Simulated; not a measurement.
H started at a second open point in corundum Al2O3, 121 atoms, charge +1

All numbers come from an electronic-structure code (PAW, plane waves, no spin–orbit coupling) at the single k point (¼, ¼, ¼) without its symmetry partners. The atoms were relaxed with PBEsol in a fixed cell; other functionals are single points on those atoms unless said otherwise. The valence top and gap of the host come from its small cell on a dense mesh, with the band extrema sought between the mesh points, lined up by the mean potential, PBEsol gap 6.03 eV, HSE06 gap 7.99 eV. The charge correction uses an assumed dielectric constant of 10.

Relaxed structure:

```cif
data_structure
_symmetry_space_group_name_H-M 'P 1'
_symmetry_Int_Tables_number 1
_cell_length_a 9.5479
_cell_length_b 9.5479
_cell_length_c 13.0136
_cell_angle_alpha 90.000
_cell_angle_beta 90.000
_cell_angle_gamma 120.000
_cell_volume 1027.40
loop_
_atom_site_label
_atom_site_type_symbol
_atom_site_fract_x
_atom_site_fract_y
_atom_site_fract_z
_atom_site_occupancy
Al1 Al 0.33287 0.16815 0.18538 1
Al2 Al 0.33227 0.66906 0.18425 1
Al3 Al 0.83384 0.16746 0.18445 1
Al4 Al 0.83331 0.66804 0.18501 1
Al5 Al 0.16602 0.33378 0.01878 1
Al6 Al 0.16685 0.83463 0.01911 1
Al7 Al 0.66690 0.33408 0.01868 1
Al8 Al 0.66657 0.83464 0.01857 1
Al9 Al 0.16459 0.33339 0.31425 1
Al10 Al 0.16601 0.83434 0.31434 1
Al11 Al 0.67364 0.33764 0.31177 1
Al12 Al 0.66777 0.83768 0.31401 1
Al13 Al 0.16583 0.33399 0.51893 1
Al14 Al 0.16431 0.83006 0.51922 1
Al15 Al 0.67588 0.32597 0.52389 1
Al16 Al 0.66482 0.83214 0.51889 1
Al17 Al 0.99971 0.00002 0.35128 1
Al18 Al 0.00138 0.50140 0.35195 1
Al19 Al 0.49885 0.00126 0.35253 1
Al20 Al 0.49567 0.50973 0.34259 1
Al21 Al 0.99993 0.00089 0.14744 1
Al22 Al 0.00021 0.50115 0.14737 1
Al23 Al 0.50016 0.00128 0.14781 1
Al24 Al 0.49952 0.50094 0.14357 1
Al25 Al 0.99852 0.99871 0.64875 1
Al26 Al 0.00192 0.50082 0.64981 1
Al27 Al 0.49941 0.99908 0.64855 1
Al28 Al 0.49699 0.49987 0.65174 1
Al29 Al 0.99994 0.00034 0.85285 1
Al30 Al 0.99986 0.50018 0.85300 1
Al31 Al 0.50003 0.00041 0.85254 1
Al32 Al 0.49981 0.50005 0.85381 1
Al33 Al 0.33281 0.16638 0.68797 1
Al34 Al 0.33305 0.66711 0.68594 1
Al35 Al 0.83403 0.16590 0.68673 1
Al36 Al 0.83423 0.66783 0.68642 1
Al37 Al 0.32251 0.15816 0.48552 1
Al38 Al 0.33298 0.66727 0.48161 1
Al39 Al 0.83506 0.16413 0.48130 1
Al40 Al 0.83267 0.66707 0.48011 1
Al41 Al 0.33323 0.16710 0.98132 1
Al42 Al 0.33312 0.66756 0.98071 1
Al43 Al 0.83319 0.16730 0.98100 1
Al44 Al 0.83362 0.66755 0.98108 1
Al45 Al 0.16623 0.33340 0.81535 1
Al46 Al 0.16657 0.83355 0.81528 1
Al47 Al 0.66636 0.33322 0.81508 1
Al48 Al 0.66634 0.83317 0.81481 1
O1 O 0.15274 0.00127 0.25034 1
O2 O 0.15337 0.50181 0.25005 1
O3 O 0.65272 0.00357 0.25066 1
O4 O 0.65128 0.50057 0.25033 1
O5 O 0.33376 0.01541 0.08430 1
O6 O 0.33278 0.51510 0.08264 1
O7 O 0.83290 0.01456 0.08347 1
O8 O 0.83287 0.51448 0.08385 1
O9 O 0.99935 0.15332 0.25005 1
O10 O 0.99890 0.65324 0.25070 1
O11 O 0.49985 0.15855 0.25383 1
O12 O 0.50107 0.65799 0.24741 1
O13 O 0.34638 0.34978 0.24916 1
O14 O 0.34733 0.84986 0.25027 1
O15 O 0.84929 0.34833 0.24967 1
O16 O 0.84649 0.84789 0.24990 1
O17 O 0.18050 0.16771 0.08359 1
O18 O 0.18027 0.66805 0.08351 1
O19 O 0.68012 0.16799 0.08400 1
O20 O 0.68064 0.66776 0.08286 1
O21 O 0.17856 0.01102 0.58457 1
O22 O 0.18039 0.51398 0.58356 1
O23 O 0.68026 0.01397 0.58289 1
O24 O 0.67080 0.50557 0.57829 1
O25 O 0.16532 0.18026 0.41703 1
O26 O 0.16599 0.68110 0.41719 1
O27 O 0.66569 0.18323 0.41787 1
O28 O 0.66369 0.67850 0.41564 1
O29 O 0.01287 0.33336 0.41677 1
O30 O 0.01302 0.83331 0.41680 1
O31 O 0.50406 0.34311 0.42234 1
O32 O 0.51340 0.83433 0.41664 1
O33 O 0.01347 0.18071 0.91689 1
O34 O 0.01347 0.68069 0.91667 1
O35 O 0.51365 0.18083 0.91674 1
O36 O 0.51384 0.68109 0.91661 1
O37 O 0.00009 0.34726 0.75078 1
O38 O 0.00000 0.84717 0.75014 1
O39 O 0.49944 0.34714 0.75056 1
O40 O 0.49996 0.84716 0.74997 1
O41 O 0.48627 0.32020 0.08317 1
O42 O 0.48604 0.82116 0.08307 1
O43 O 0.98604 0.32042 0.08323 1
O44 O 0.98620 0.82038 0.08351 1
O45 O 0.48596 0.16669 0.58268 1
O46 O 0.48540 0.66565 0.58355 1
O47 O 0.98640 0.16499 0.58321 1
O48 O 0.98204 0.66335 0.58310 1
O49 O 0.33183 0.31881 0.58410 1
O50 O 0.33241 0.81920 0.58354 1
O51 O 0.83869 0.31866 0.58505 1
O52 O 0.83098 0.81632 0.58317 1
O53 O 0.31881 0.48788 0.41564 1
O54 O 0.31880 0.98761 0.41735 1
O55 O 0.81600 0.48347 0.41694 1
O56 O 0.81886 0.98514 0.41640 1
O57 O 0.31928 0.33365 0.91707 1
O58 O 0.31935 0.83403 0.91677 1
O59 O 0.81922 0.33383 0.91673 1
O60 O 0.81929 0.83367 0.91655 1
O61 O 0.34708 0.99993 0.75017 1
O62 O 0.34670 0.50045 0.75077 1
O63 O 0.84666 0.99902 0.74987 1
O64 O 0.84537 0.49932 0.74887 1
O65 O 0.15232 0.15279 0.75051 1
O66 O 0.15231 0.65316 0.75009 1
O67 O 0.65285 0.15326 0.74955 1
O68 O 0.65272 0.65204 0.74950 1
O69 O 0.16650 0.48679 0.91683 1
O70 O 0.16665 0.98661 0.91703 1
O71 O 0.66680 0.48675 0.91686 1
O72 O 0.66678 0.98695 0.91655 1
H1 H 0.53869 0.42277 0.48222 1
```

Chemical potentials μ are those of reference phases of the elements at zero temperature by the same functional (the usual solids, diamond for C, grey Sn, and the molecules H2, N2, O2, F2, Cl2, Br2 and S8).

```tsv
functional	E(defect) − E(host) − Σ nμ + q·E_VBM (eV)	monopole (eV)	alignment (eV)	formation energy at E_F = VBM (eV)	moment (μB)	wall time, shared host
PBEsol	-1.62	0.19	0.00	-1.43	0 (no spin)	21 s on NVIDIA GB300 (relaxation)
HSE06	-2.55	0.19	0.00	-2.36	0 (no spin)	34 s on NVIDIA GB300
```

HSE06 one-electron levels near the gap (the ten most localised at most), from the host's valence top, not corrected for the charge's images:

```csv
level (eV),spin,filling,atoms sharing it,element of the atom with most weight
-0.30,both,2.00,57.0,spread
-0.24,both,2.00,57.1,spread
-0.22,both,2.00,71.5,spread
-0.21,both,2.00,58.5,spread
-0.15,both,2.00,65.2,spread
-0.14,both,2.00,64.1,spread
-0.12,both,2.00,68.7,spread
-0.05,both,2.00,65.5,spread
```

All elements are taken at their own reference at once; growth conditions shift these energies, within the limits that competing phases set.

One k point and a cell of this size can leave errors of several tenths of an eV in such numbers.
